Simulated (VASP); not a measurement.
# CrF2 (P-3m1) in VASP: a series of runs, part 3 of 3

VASP 6.6.1. The steps go on from the part before.

### Step 5. Band structure, r2SCAN, collinear spin, ferromagnetic start

INCAR reads:

```
SYSTEM = CrF2
PREC = Accurate ; ENCUT = 520
EDIFF = 1E-6 ; ISMEAR = -1
SIGMA = 0.05 ; LREAL = .FALSE.
LASPH = .TRUE. ; NELM = 100
ALGO = Normal ; ISIF = 2
LWAVE = .FALSE. ; LCHARG = .FALSE.
ISPIN = 2 ; MAGMOM = 3 0 0
LORBIT = 11 ; LMAXMIX = 4
METAGGA = R2SCAN ; LMIXTAU = .TRUE.
NBANDS = 24
```

KPOINTS reads:

```
regular mesh
0
G
  7 7 5
  0 0 0
```

POSCAR reads:

```
CrF2
1.0
    3.0364826400      0.0000000000      0.0000000000
   -1.5182413200      2.6296711100      0.0000000000
    0.0000000000      0.0000000000      4.8984767100
Cr F
1 2
Direct
    0.0000000000      0.0000000000      0.0000000000
    0.3333333333      0.6666666667      0.2520000000
    0.6666666667      0.3333333333      0.7480000000
```

KPOINTS_OPT reads:

```
path GMKGALHA,LM,KH
20
line-mode
reciprocal
 0.0000000000  0.0000000000  0.0000000000  G
 0.5000000000  0.0000000000  0.0000000000  M

 0.5000000000  0.0000000000  0.0000000000  M
 0.3333333333  0.3333333333  0.0000000000  K

 0.3333333333  0.3333333333  0.0000000000  K
 0.0000000000  0.0000000000  0.0000000000  G

 0.0000000000  0.0000000000  0.0000000000  G
 0.0000000000  0.0000000000  0.5000000000  A

 0.0000000000  0.0000000000  0.5000000000  A
 0.5000000000  0.0000000000  0.5000000000  L

 0.5000000000  0.0000000000  0.5000000000  L
 0.3333333333  0.3333333333  0.5000000000  H

 0.3333333333  0.3333333333  0.5000000000  H
 0.0000000000  0.0000000000  0.5000000000  A

 0.5000000000  0.0000000000  0.5000000000  L
 0.5000000000  0.0000000000  0.0000000000  M

 0.3333333333  0.3333333333  0.0000000000  K
 0.3333333333  0.3333333333  0.5000000000  H
```

Potentials or basis: VASP PAW PBE potentials, release 64 (Cr_pv, F).

Command:

```console
> cat potpaw_PBE.64/Cr_pv/POTCAR potpaw_PBE.64/F/POTCAR > POTCAR
> mpirun -np 1 vasp_std > vasp.out
```

OUTCAR:

```text
SYSTEM = CrF2
   PREC = Accurate
   ENCUT = 520
   EDIFF = 1E-6
   ISMEAR = -1
   LREAL = .FALSE.
   LASPH = .TRUE.
   NELM = 100
   ISIF = 2
   ISPIN = 2
   LORBIT = 11
   METAGGA = R2SCAN

 ion  position               nearest neighbor table
   1  0.000  0.000  0.000-   2 2.14   3 2.14   3 2.14   2 2.14   3 2.14   2 2.14
   2  0.333  0.667  0.252-   1 2.14   1 2.14   1 2.14
   3  0.667  0.333  0.748-   1 2.14   1 2.14   1 2.14

  LATTYP: Found a hexagonal cell.
 ALAT       =     3.0364826400
 C/A-ratio  =     1.6132075466

  Lattice vectors:

 A1 = (   3.0364826400,   0.0000000000,   0.0000000000)
 A2 = (  -1.5182413200,   2.6296711100,   0.0000000000)
 A3 = (   0.0000000000,   0.0000000000,   4.8984767100)

Analysis of symmetry for initial positions (statically):
=====================================================================
 Subroutine PRICEL returns:
 Original cell was already a primitive cell.

 Routine SETGRP: Setting up the symmetry group for a
 hexagonal supercell.
[... 1492 lines left out ...]

 [... further k-points ...]

------------------------ aborting loop because EDIFF is reached ----------------------------------------

  FORCE on cell =-STRESS in cart. coord.  units (eV):
  Direction    XX          YY          ZZ          XY          YZ          ZX
  --------------------------------------------------------------------------------------
  -------------------------------------------------------------------------------------
  Total        0.8474162      0.8474162     -3.2521983      0.0000000      0.0000000      0.0000000
  in kB       34.7115555     34.7115557   -133.2153648      0.0000000      0.0000000      0.0000000
  external PRESSURE =     -21.2640845 kB  Pullay stress =       0.0000000 kB

 VOLUME and BASIS-vectors are now :
 -----------------------------------------------------------------------------
  energy-cutoff  :      520.00
  volume of cell :       39.11
      direct lattice vectors                 reciprocal lattice vectors
     3.036482640  0.000000000  0.000000000     0.329328410  0.190137846  0.000000000
    -1.518241320  2.629671110  0.000000000     0.000000000  0.380275692  0.000000000
     0.000000000  0.000000000  4.898476710     0.000000000  0.000000000  0.204145096

 POSITION                                       TOTAL-FORCE (eV/Angst)
 -----------------------------------------------------------------------------------
      0.00000      0.00000      0.00000        -0.000000      0.000000      0.000000
     -0.00000      1.75311      1.23442        -0.000000      0.000000     -1.302696
      1.51824      0.87656      3.66406         0.000000     -0.000000      1.302696
 -----------------------------------------------------------------------------------
    total drift:                                0.000000     -0.000000      0.000000

  FREE ENERGIE OF THE ION-ELECTRON SYSTEM (eV)
  ---------------------------------------------------
  free  energy   TOTEN  =       -28.1254322015 eV

  energy  without entropy=      -28.0829772267  energy(sigma->0) =      -28.10420471

 total charge

# of ion       s       p       d       tot
------------------------------------------
    1        0.197   6.147   4.102  10.446
    2        1.744   4.356   0.000   6.099
    3        1.744   4.356   0.000   6.099
--------------------------------------------------
tot          3.685  14.858   4.102  22.644

 magnetization (x)

# of ion       s       p       d       tot
------------------------------------------
    1        0.015   0.016   3.671   3.702
    2        0.006   0.037   0.000   0.043
    3        0.006   0.037   0.000   0.043
--------------------------------------------------
tot          0.028   0.089   3.671   3.788
```

OSZICAR:

```text
N       E                     dE             d eps       ncg     rms          rms(c)
DAV:   1     0.248893993260E+03    0.24889E+03   -0.14353E+04  3080   0.114E+03
DAV:   2    -0.231100140511E+02   -0.27200E+03   -0.25779E+03  3464   0.357E+02
DAV:   3    -0.363181540090E+02   -0.13208E+02   -0.13118E+02  3432   0.864E+01
DAV:   4    -0.364193934643E+02   -0.10124E+00   -0.10123E+00  3416   0.805E+00
DAV:   5    -0.364204631408E+02   -0.10697E-02   -0.10697E-02  3424   0.769E-01    0.127E+01
DAV:   6    -0.300947711825E+02    0.63257E+01   -0.10112E+01  3384   0.321E+01    0.123E+01
DAV:   7    -0.278615033593E+02    0.22333E+01   -0.98447E-01  3088   0.982E+00    0.735E+00
DAV:   8    -0.280019115343E+02   -0.14041E+00   -0.32722E-01  3152   0.541E+00    0.387E+00
DAV:   9    -0.280680401678E+02   -0.66129E-01   -0.13745E-01  3080   0.376E+00    0.846E-01
DAV:  10    -0.281100361955E+02   -0.41996E-01   -0.27599E-02  3088   0.171E+00    0.420E-01
[... 43 further cycles ...]
DAV:   7    -0.113843526061E+05   -0.17926E-04     2936
DAV:   8    -0.113843526065E+05   -0.49872E-06     1816
       N       E                     dE             ncg
DAV:   1     0.114257415180E+05   -0.24766E+05     1920
DAV:   2     0.624960010174E+04   -0.51761E+04     2304
DAV:   3     0.599695495233E+04   -0.25265E+03     2008
DAV:   4     0.599499355888E+04   -0.19614E+01     2040
DAV:   5     0.599497399727E+04   -0.19562E-01     2096
DAV:   6     0.599497361806E+04   -0.37922E-03     2080
DAV:   7     0.599497360758E+04   -0.10473E-04     1696
DAV:   8     0.599497360730E+04   -0.28396E-06     1096
```

stdout:

```text
POSCAR found type information on POSCAR CrF
 POSCAR found :  2 types and       3 ions
 scaLAPACK will be used
 -----------------------------------------------------------------------------
|                                                                             |
|                                                                             |
|     You enforced a specific xc type in the INCAR file but a different       |
|     I HOPE YOU KNOW WHAT YOU ARE DOING!                                     |
|                                                                             |
 -----------------------------------------------------------------------------

 LDA part: xc-table for (None), standard interpolation
 POSCAR, INCAR and KPOINTS ok, starting setup
 FFT: planning ... GRIDC
 FFT: planning ... GRID_SOFT
 FFT: planning ... GRID
 WAVECAR not read
 entering main loop
 Start KPOINTS_OPT (optional k-point list driver)
k-point batch [1-32\180]
k-point batch [33-64\180]
k-point batch [65-96\180]
k-point batch [97-128\180]
k-point batch [129-160\180]
k-point batch [161-180\180]
```

What came out:

```
Free energy                                           : -28.1254 eV
Pressure                                              : -2.1 GPa
Largest force                                         : 1.303 eV/Å
Band gap along the path                               : none (metal or under the smearing width)
Net moment                                            : 4.00 μB per cell
Site moments                                          : Cr +3.70; F +0.04 μB
Valence electrons inside the program's atomic spheres : Cr 10.45; F 6.10
```

Forces on the atoms (eV/Å):
```
Cr   0.000  0.000  0.000
F    0.000  0.000 -1.303
F    0.000  0.000  1.303
```

Stress tensor (GPa, compression positive):
```
  3.47   0.00   0.00
  0.00   3.47   0.00
  0.00   0.00 -13.32
```

Levels at the corners of the path, in eV from the Fermi level:
Spin up:
```
point  band 11  band 12  band 13  band 14  band 15  band 16  band 17  band 18  band 19  band 20
    Γ    -5.87    -2.30    -2.30    -2.15    -0.09    -0.09     0.97     1.65     6.66    10.07
    M    -6.58    -2.82    -1.56    -1.53    -0.01     0.20     1.55     5.83     7.83    11.55
    M    -6.58    -2.82    -1.56    -1.53    -0.01     0.20     1.55     5.83     7.83    11.55
    K    -6.74    -1.93    -1.93    -1.91     0.02     0.02     1.55     8.30     8.30     8.78
    K    -6.74    -1.93    -1.93    -1.91     0.02     0.02     1.55     8.30     8.30     8.78
    Γ    -5.87    -2.30    -2.30    -2.15    -0.09    -0.09     0.97     1.65     6.66    10.07
    Γ    -5.87    -2.30    -2.30    -2.15    -0.09    -0.09     0.97     1.65     6.66    10.07
    A    -6.04    -2.31    -2.31    -2.09    -0.06    -0.06     1.50     2.40     4.84    12.49
    A    -6.04    -2.31    -2.31    -2.09    -0.06    -0.06     1.50     2.40     4.84    12.49
    L    -6.37    -2.82    -1.56    -1.53    -0.04     0.17     1.55     6.01     7.94     9.53
    L    -6.37    -2.82    -1.56    -1.53    -0.04     0.17     1.55     6.01     7.94     9.53
    H    -6.79    -1.96    -1.96    -1.89     0.12     0.12     1.55     8.49     8.49     9.09
    H    -6.79    -1.96    -1.96    -1.89     0.12     0.12     1.55     8.49     8.49     9.09
    A    -6.04    -2.31    -2.31    -2.09    -0.06    -0.06     1.50     2.40     4.84    12.49
    L    -6.37    -2.82    -1.56    -1.53    -0.04     0.17     1.55     6.01     7.94     9.53
    M    -6.58    -2.82    -1.56    -1.53    -0.01     0.20     1.55     5.83     7.83    11.55
    K    -6.74    -1.93    -1.93    -1.91     0.02     0.02     1.55     8.30     8.30     8.78
    H    -6.79    -1.96    -1.96    -1.89     0.12     0.12     1.55     8.49     8.49     9.09
```
Spin down:
```tsv
point	band 7	band 8	band 9	band 10	band 11	band 12	band 13	band 14	band 15	band 16
Γ	-6.62	-6.62	-5.87	-5.87	-5.70	1.92	2.66	2.66	2.81	3.44
M	-7.27	-6.69	-6.61	-6.55	-6.45	1.49	3.51	3.60	3.77	3.85
M	-7.27	-6.69	-6.61	-6.55	-6.45	1.49	3.51	3.60	3.77	3.85
K	-7.33	-7.33	-6.64	-6.64	-6.58	2.71	2.71	3.17	3.64	3.64
K	-7.33	-7.33	-6.64	-6.64	-6.58	2.71	2.71	3.17	3.64	3.64
Γ	-6.62	-6.62	-5.87	-5.87	-5.70	1.92	2.66	2.66	2.81	3.44
Γ	-6.62	-6.62	-5.87	-5.87	-5.70	1.92	2.66	2.66	2.81	3.44
A	-6.62	-6.56	-6.56	-5.94	-5.94	2.36	2.65	2.65	3.47	3.47
A	-6.62	-6.56	-6.56	-5.94	-5.94	2.36	2.65	2.65	3.47	3.47
L	-7.68	-6.70	-6.58	-6.29	-6.18	1.55	3.47	3.65	3.76	3.84
L	-7.68	-6.70	-6.58	-6.29	-6.18	1.55	3.47	3.65	3.76	3.84
H	-7.53	-7.18	-6.87	-6.42	-6.42	2.73	2.73	3.28	3.71	3.71
H	-7.53	-7.18	-6.87	-6.42	-6.42	2.73	2.73	3.28	3.71	3.71
A	-6.62	-6.56	-6.56	-5.94	-5.94	2.36	2.65	2.65	3.47	3.47
L	-7.68	-6.70	-6.58	-6.29	-6.18	1.55	3.47	3.65	3.76	3.84
M	-7.27	-6.69	-6.61	-6.55	-6.45	1.49	3.51	3.60	3.77	3.85
K	-7.33	-7.33	-6.64	-6.64	-6.58	2.71	2.71	3.17	3.64	3.64
H	-7.53	-7.18	-6.87	-6.42	-6.42	2.73	2.73	3.28	3.71	3.71
```

Caveat: the PAW data sets were made with another functional, which shifts forces and pressure a little; a cell with one magnetic atom can't hold antiferromagnetic order, which such compounds often take; semilocal functionals often make such compounds metallic where correlation or magnetic order opens a gap, which also shifts bond lengths.

### Step 6. The runs side by side

```csv
level,moment (μB)
BLYP,4.00
AM05,4.00
PW91,4.00
r2SCAN,4.00
```

Alike in all rows: task band structure; potentials or basis VASP PAW PBE potentials, release 64 (Cr_pv, F); spin collinear, ferromagnetic start; cell as given; k mesh 7 × 7 × 5; cutoff (eV) 520; smearing fermi-dirac 0.05 eV.

Caveats: the PAW data sets were made with another functional, which shifts forces and pressure a little; a cell with one magnetic atom can't hold antiferromagnetic order, which such compounds often take; semilocal functionals often make such compounds metallic where correlation or magnetic order opens a gap, which also shifts bond lengths.

Total energies depend on the potentials used, so only differences within one code and one set of settings carry meaning.
